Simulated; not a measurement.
# CuO (P6_3mc): a run that goes wrong, beside a sound one

A flawed run on CuO and a sound one for comparison.

Program: an electronic-structure code. These are calculated values, not measurements. Logs are shortened: lines on timing, memory, paths and dates and some standing lists are left out, and cuts for length are marked.

## 1. Starting point

The structure is hexagonal, space group P6_3mc (No. 186). The conventional cell has a = 3.288 Å, b = 3.288 Å, c = 5.385 Å, α = 90.00°, β = 90.00°, γ = 120.00°. Cu (site symmetry 3m) has 4 O at 2.01 to 2.02 Å as nearest neighbours. O (site symmetry 3m) is surrounded by 4 Cu at 2.01 to 2.02 Å.

Measurements of this composition are mostly on another form, of space group No. 15.

## 2. A run with an altered input

File input.yaml:

```yaml
crystal:
  lattice:
    - [3.28802443, 0.0, 0.0]
    - [-1.64401221, 2.84751268, 0.0]
    - [0.0, 0.0, 5.38502486]
  atoms:
    - { symbol: Xx, position: [0.6666666667, 0.3333333333, 0.0] }
    - { symbol: Cu, position: [0.3333333333, 0.6666666667, 0.5] }
    - { symbol: O, position: [0.6666666667, 0.3333333333, 0.6252] }
    - { symbol: O, position: [0.3333333333, 0.6666666667, 0.1252] }
hamiltonian:
  xc: pbe
  pseudopotentials: { kind: paw }
kpoints:
  mp_grid: { grid: [9, 9, 5] }
  band_path:
    path:
      - [[0.0, 0.0, 0.0], [0.5, 0.0, 0.0], [0.3333333333, 0.3333333333, 0.0], [0.0, 0.0, 0.0], [0.0, 0.0, 0.5], [0.5, 0.0, 0.5], [0.3333333333, 0.3333333333, 0.5], [0.0, 0.0, 0.5]]
      - [[0.5, 0.0, 0.5], [0.5, 0.0, 0.0]]
      - [[0.3333333333, 0.3333333333, 0.0], [0.3333333333, 0.3333333333, 0.5]]
    npoints: 14
scf:
  occupations: { method: fermi_dirac, width: 0.05 }
  n_extra_bands: 10
  max_iter: 100
output:
  forces: true
  stress: true
  eigenvalues: true
  fatbands: true
```

Potentials or basis: built-in PAW.

On the command line:

```console
> dft run input.yaml --threads 2 --pin off --max-ram 5632MiB --backend cpu --events-out ev --progress --plain --runs-dir out
```

Log:

```text
Error: YAML parse error: error: line 7 column 17: `Xx` is not an element symbol (H … Og, case-exact)
 --> <input>:7:17
  |
5 |     - [0.0, 0.0, 5.38502486]
6 |   atoms:
7 |     - { symbol: Xx, position: [0.6666666667, 0.3333333333, 0.0] }
  |                 ^ `Xx` is not an element symbol (H … Og, case-exact)
8 |     - { symbol: Cu, position: [0.3333333333, 0.6666666667, 0.5] }
9 |     - { symbol: O, position: [0.6666666667, 0.3333333333, 0.6252] }
  |
```

Run time: 0.02 s. Hardware: 2 threads of Arm Neoverse V1, shared host; peak memory 0.02 GiB.

The program refused the input. The fault, put in on purpose: an unknown element (crystal.atoms[0].symbol = Xx).

## 3. Band structure, PBE

Changes to input.yaml since step 2:

```diff
@@ -6,3 +6,3 @@
   atoms:
-    - { symbol: Xx, position: [0.6666666667, 0.3333333333, 0.0] }
+    - { symbol: Cu, position: [0.6666666667, 0.3333333333, 0.0] }
     - { symbol: Cu, position: [0.3333333333, 0.6666666667, 0.5] }
@@ -24,3 +24,2 @@
   n_extra_bands: 10
-  max_iter: 100
 output:
```

Potentials or basis: built-in PAW.

On the command line:

```console
> dft run input.yaml --threads 2 --pin off --max-ram 5632MiB --backend cpu --events-out ev --progress --plain --runs-dir out
```

It took 12 s on 2 threads of Arm Neoverse V1, shared host; peak memory 0.36 GiB.

Results (log left out):

```yaml
Free_energy: -14381.7944 eV
Pressure: -9.1 GPa
Largest_force: 0.074 eV/Å
Band_gap_on_the_k_mesh: none (metal or under the smearing width)
```

Forces in eV/Å, atoms in the order of the input:
```
Cu   0.000  0.000 -0.074
Cu   0.000  0.000 -0.074
O    0.000  0.000  0.074
O    0.000  0.000  0.074
```

Stress tensor (GPa, compression positive):
```
-9.59  0.00  0.00
 0.00 -9.59  0.00
 0.00  0.00 -8.20
```

Levels at the corners of the path, in eV from the Fermi level:
```csv
point,band 24,band 25,band 26,band 27,band 28,band 29
Γ,0.63,0.74,0.74,0.92,5.62,7.69
M,-1.03,-0.16,0.02,5.91,6.83,7.76
K,-0.60,-0.59,-0.59,7.73,7.73,7.96
Γ,0.63,0.74,0.74,0.92,5.62,7.69
A,0.38,0.38,0.38,3.33,3.33,10.18
L,-0.46,-0.44,-0.44,6.00,6.00,8.23
H,-1.08,-0.40,-0.40,7.97,7.97,8.27
A,0.38,0.38,0.38,3.33,3.33,10.18
L,-0.46,-0.44,-0.44,6.00,6.00,8.23
M,-1.03,-0.16,0.02,5.91,6.83,7.76
K,-0.60,-0.59,-0.59,7.73,7.73,7.96
H,-1.08,-0.40,-0.40,7.97,7.97,8.27
```

Caveat: the pressure holds a Pulay correction of +0.6 GPa for the finite cutoff; the run has no spin polarisation; semilocal functionals often make such compounds metallic where correlation or magnetic order opens a gap, which also shifts bond lengths. With open d or f shells a metallic result of PBE can be an artefact of self-interaction; +U or a hybrid may open a gap.
